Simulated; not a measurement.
# Ac2O3: from the Kohn–Sham to the quasiparticle gap

```xyz
5
Lattice="4.0827 0.0000 0.0000 -2.0414 3.5357 0.0000 0.0000 0.0000 6.2916" Properties=species:S:1:pos:R:3 pbc="T T T"
Ac    0.0000    2.3572    1.5411
Ac    2.0414    1.1786    4.7505
O     0.0000    0.0000    0.0000
O     0.0000    2.3572    4.0554
O     2.0414    1.1786    2.2362
```

Plane waves and PAW to 600 eV, scalar-relativistic (no spin–orbit coupling), 4×4×2 k-mesh, no spin polarisation.

Task: The PBE gap on this mesh is 3.61 eV. What does G0W0 make of it (Godby–Needs plasmon pole, bands and screening to 210 eV)?

Result: 4.70 eV.

All runs:

```csv
start,bands and screening to,empty bands,frequency model,start gap (eV),G0W0 gap (eV),ε∞ (x / y / z where they differ),levels in doubt,core-seconds
PBE,80 eV,147,Godby–Needs plasmon pole,3.61,4.42,4.4,0,99
PBE,140 eV,341,Godby–Needs plasmon pole,3.61,4.61,4.3,0,370
r2SCAN,140 eV,341,Godby–Needs plasmon pole,4.12,4.78,3.9,0,380
PBE,210 eV,627,Godby–Needs plasmon pole,3.61,4.70,4.3,0,1500
PBE,140 eV,341,contour deformation,3.61,4.66,4.3,0,290
```

In the linearised form a quasiparticle level is E + Z·(Σx + Σc − vxc), with Σc taken at E. Top filled level at k = (0.25, 0.25, -0.50): 11.997 + 0.7717 × (-25.242 + 3.834 + 20.395) = 11.216 eV. Lowest empty level at k = (0.00, 0.00, 0.00): 15.602 + 0.8515 × (-6.653 − 3.961 + 10.990) = 15.923 eV. The first moves by -0.78 eV and the second by +0.32 eV, which opens the gap. With all else alike, changing the cutoff for bands and screening from 80 eV to 140 eV moves the gap by +0.19 eV; changing the starting functional from PBE to r2SCAN moves the gap by +0.17 eV; changing the frequency model from Godby–Needs plasmon pole to contour deformation moves the gap by +0.05 eV. Step by step in the cutoff (80, 140, 210 eV) the gap moves by +0.19 and +0.09 eV.

Caveats: core times come from shared hosts and scatter; empty f levels make the gap uncertain by about half an eV on these datasets; gaps and ε∞ are on a coarse mesh; screening past the cutoff is left out, which narrows the gap; spin–orbit coupling is left out; the cell was built from a structure type's sites at the measured volume.

G0W0 widens the PBE gap from 3.61 to 4.70 eV, mainly by lowering the top filled level (-0.78 eV) rather than raising the lowest empty one (+0.32 eV). This fits an ionic oxide of closed-shell Ac(III), whose valence edge is chiefly O 2p. For these compact states, bare exchange binds more strongly than the PBE potential, and correlation cancels only part of the difference. The empty edge, probably of Ac 6d and 7s character, has much weaker exchange with the filled shells and moves up.

The r2SCAN start begins with a wider gap and screens less, yet the two starting points end only 0.17 eV apart at the same cutoff. The quasiparticle step thus removes much of the dependence on the functional, though not all of it. The plasmon-pole model matters less still, as contour deformation adds only 0.05 eV. The band edges lie at different k-points, so the fundamental gap doesn't by itself give the onset of strong optical absorption.

Hardware used for the timed runs behind this: 8 threads of Arm Neoverse V1. The machines were shared with other jobs. The program was a development build.
